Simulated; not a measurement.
## Calculated with an electronic-structure code: GaCuSe₂, settings compared

input.yaml:

```yaml
crystal:
  lattice:
    - [0.0, 5.616945, 0.0]
    - [5.616945, 0.0, 0.0]
    - [2.808472, 2.808472, -5.580398]
  atoms:
    - { symbol: Cu, position: [0.0, 0.0, 0.0] }
    - { symbol: Cu, position: [0.75, 0.25, 0.5] }
    - { symbol: Se, position: [0.375, 0.375, 0.75] }
    - { symbol: Se, position: [0.625, 0.125, 0.25] }
    - { symbol: Se, position: [0.875, 0.875, 0.75] }
    - { symbol: Se, position: [0.125, 0.625, 0.25] }
    - { symbol: Ga, position: [0.5, 0.5, 0.0] }
    - { symbol: Ga, position: [0.25, 0.75, 0.5] }
  symmetry: { tolerance: 0.0003 }
kpoints:
  mp_grid: { grid: [4, 4, 4], shift: [0, 0, 0] }
magnetization:
  spin_polarized: false
scf:
  occupations: { method: methfessel_paxton, width: 0.1225 }
hamiltonian:
  pseudopotentials: { kind: paw }
  xc: r2scan
basis:
  ecutwfc: 500
output:
  forces: true
  stress: true
  eigenvalues: true
```

Run with:

```bash
dft run input.yaml --threads 1 --pin off --max-ram 2560MiB --backend cpu --events-out ev --progress --plain --runs-dir out
```

Origin of the cell: a known structure type with other elements, at an estimated volume, so it need not be a known compound.

Output of this run (shortened):

```
Pseudopotentials: kind: paw
Pseudopotential: Cu, paw, valence charge 19, recommended cutoff 500 eV (meta_gga), Cu.paw
Pseudopotential: Se, paw, valence charge 16, recommended cutoff 500 eV (meta_gga), Se.paw
Pseudopotential: Ga, paw, valence charge 13, recommended cutoff 500 eV (meta_gga), Ga.paw
Functional definition: r2SCAN
  exchange = r2scan_x(k0 = k0, k1 = k1, a1 = a1)
  correlation = r2scan_c
Crystal: 8 atoms, lattice volume = 176.062 Å³
Basis set: ecut = 500 eV, 4485 PW (Γ), exchange–correlation on 180×180×200 points (64 copies of the dense FFT grid, shifted against one another)
Bands: 77, of which v1, the nominal top of the filled ones, is band 64 counted from 1 (63 counted from 0)
Symmetry: 8 space group operations
[… 11 lines left out …]
Initial density: superposition of atomic densities (neutral atoms: chi_scale 0, normalization atom), corrected by the library's trained network
Functional: x = r2scan, c = r2scan; τ floored in thin density (d = 2e-4 eV/Å³)
SCF iter   1: F=—  HF=-42760.141624 eV  Δρ=2.06e-2  dr2=4.56e-1  dr2_τ=1.65e-2  defer=10
SCF iter   2: F=—  HF=-42760.171313 eV  S|Δr|=    0.00e0  Δρ=1.47e-2  dr2=2.29e-1  dr2_τ=3.10e-3  defer=85
SCF iter   3: F=—  HF=-42760.105262 eV  S|Δr|=    0.00e0  Δρ=5.29e-3  dr2=3.34e-2  dr2_τ=2.03e-4  defer=46
SCF iter   4: F=—  HF=-42760.101373 eV  S|Δr|=    0.00e0  Δρ=1.09e-3  dr2=1.19e-3  dr2_τ=2.86e-5  defer=46
SCF iter   5: F=—  HF=-42760.101312 eV  S|Δr|=    0.00e0  Δρ=5.44e-4  dr2=3.97e-4  dr2_τ=4.51e-6  defer=46
SCF iter   6: F=—  HF=-42760.101489 eV  S|Δr|=    0.00e0  Δρ=1.85e-4  dr2=3.70e-5  dr2_τ=1.48e-6  defer=46
SCF iter   7: F=—  HF=-42760.101423 eV  S|Δr|=    0.00e0  Δρ=1.35e-4  dr2=2.73e-5  dr2_τ=8.91e-8  defer=46
SCF iter   8: F=—  HF=-42760.101424 eV  S|Δr|=    0.00e0  Δρ=1.79e-5  dr2=5.48e-7  dr2_τ=1.77e-8  defer=46
SCF iter   9: F=-42760.101424 eV  HF=-42760.101424 eV  S|Δr|=    0.00e0  Δρ=4.78e-6  dr2=5.90e-8  dr2_τ=8.70e-10
SCF 1 converged in 9 iterations: F = -42760.101424 eV  dr2 = 5.90e-8
SCF converged after 9 iterations
Stability not checked: this state was not tested for a lower state beside it, because cold or Methfessel-Paxton smearing, or corrected tetrahedra, fill the levels in a way that the test cannot read (fill_not_monotonic; […]
Free energy (F): -42760.101424 eV
Harris-Foulkes:  -42760.101424 eV  (|F-HF|=1.82e-8)
Internal energy: -42760.101469 eV  (E = F + TS)
E sigma→0 (E₀):  -42760.101435 eV
Entropy (-TS):   0.000045 eV (0.006 meV/atom)
Fermi energy:    8.744618 eV
--- Per-component energies (eV) ---
  E_band       = -2753.963998
  E_kinetic    = 1304.913461
  E_local      = -25035.148865  (includes V_loc(G=0)·N_el)
  E_nonlocal   = -710.590328
  E_hartree    = 11737.663242
  E_xc         = -681.497440
  E_vxc        = -784.963102  (∫ρ·V_xc dr)
  E_paw        = -15087.644836  (= ΣΔE_a)
  E_vpaw       = -1047.563596  (= ΣTr[D̂ρ^β])
  E_aug_tail   = -0.000631  (compensation charges beyond the density's cutoff)
  E_vtau       = 44.053238  (kinetic-family band-sum trace: ∫τ·v_τ [+ j·A + Jᵃ·Aᵃ] dr)
  E_ewald      = -14278.828635
  E_core_change = -8.967437  (= ΣΔE_core)
  E_smearing   = 0.000045  (= −TS)
  Σ components = -42760.101424   (vs F -42760.101424, Δ=0.00e0)
[… 4 lines left out …]
  atom   4  Se    -0.000000     0.179501    -0.000000
  atom   5  Se     0.179501    -0.000000    -0.000000
  atom   6  Se     0.000000    -0.179501     0.000000
  atom   7  Ga     0.000000     0.000000     0.000000
  atom   8  Ga     0.000000     0.000000     0.000000
  max |Σ_I F_I| component: 6.22e-17 eV/Å
--- Stress (GPa, compression-positive) ---
       -0.396196      -0.000000      -0.000000
       -0.000000      -0.396196      -0.000000
       -0.000000      -0.000000      -0.694408
  P = ⅓ Tr σ = -0.4956 GPa (-4.956 kbar)
```

The same input was run again with these changes:

1. `hamiltonian.xc` r2scan → pbe
2. `scf.n_extra_bands` default → 32
3. `magnetization` { spin_polarized: false } → { spin_polarized: true } (starts: small); `accuracy` default → high; typed moments: Cu1 0.2, Cu2 0.2, Se3 0.2, Se4 0.2, Se5 0.2, Se6 0.2, Ga7 0.2, Ga8 0.2
4. `crystal.symmetry` { tolerance: 0.0003 } → { detect: false }; `kpoints.mp_grid.grid` [4, 4, 4] → [1, 1, 1]

| run | end | SCF iterations | P (GPa) | max force component (eV/Å) | moment (μB) | ΔE(σ→0) (meV/atom) |
| --- | --- | --- | --- | --- | --- | --- |
| base | converged | 9 | -0.50 | 0.180 | – | 0 |
| 1 | converged | 7 | 1.98 | 0.341 | – | – |
| 2 | converged | 9 | -0.50 | 0.179 | – | 0.00 |
| 3 | converged | 19 | -0.50 | 0.180 | 0.00 | 0.00 |
| 4 | converged | 11 | 0.30 | 0.100 | – | 277.12 |

Energies are compared only where functional, datasets, charge and starting cell are the same.

Not properties of the system: run 4 (too coarse or loose: `kpoints.mp_grid.grid` = [1, 1, 1]).

Run 1: no moments, though an odd count or open d shells may carry them; the k mesh is coarse if the cell is a metal.
Run 3: a starting moment was lost.

Time of the base run: 17 s on 1 thread of Intel(R) Xeon(R) 6975P-C (Granite Rapids), with other jobs on the host, peak memory 0.94 GiB, from the program's own first density.
